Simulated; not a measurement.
**Rh, omega (AlB2-type): geometry optimisation**

The calculation used DFT, PBEsol, plane waves (420 eV) with PAW, scalar-relativistic. The PAW files were generated under PBE, with cores re-solved for the functional.

k-point mesh 9×9×12, Fermi-Dirac smearing 0.1 eV, no spin polarisation. Cell and atoms relax.

Starting structure:

```yaml
crystal:
  lattice:
    - [4.2673781655, 0.0, 0.0]
    - [-2.1336890828, 3.6956578989, 0.0]
    - [0.0, 0.0, 2.6159028155]
  atoms:
    - { symbol: Rh, position: [0.0, 0.0, 0.0] }
    - { symbol: Rh, position: [0.3333333333, 0.6666666667, 0.5] }
    - { symbol: Rh, position: [0.6666666667, 0.3333333333, 0.5] }
hamiltonian:
  xc: pbesol
  pseudopotentials:
    kind: paw
    paw:
      Rh: "pseudopotentials/Rh.paw"
basis:
  ecutwfc: 420
  fft_grid_basis: typed
kpoints:
  mp_grid: { grid: [9, 9, 12], shift: [0, 0, 0] }
magnetization:
  spin_polarized: false
scf:
  occupations: { method: fermi_dirac, width: 0.1 }
relax:
  max_steps: 60
  f_tol: 0.01
  cell: {}
output:
  write_density: true
  write_potential: true
  elf: true
  volumetric_format: npy
```

Q: The pressure at the start is 2.9 GPa. By how much does the volume change?

A: From 13.75 to 13.89 Å³ per atom, 1.0 %. The final cell has a = 4.281 Å, c = 2.626 Å (c/a = 0.613).

Q: How much energy does the relaxation gain?

A: 1.3 meV per atom.

Run time: the PBEsol relaxation behind this (3 atoms in its input) needed 7.4 s on 2 threads (processor not recorded). The program was a development build.
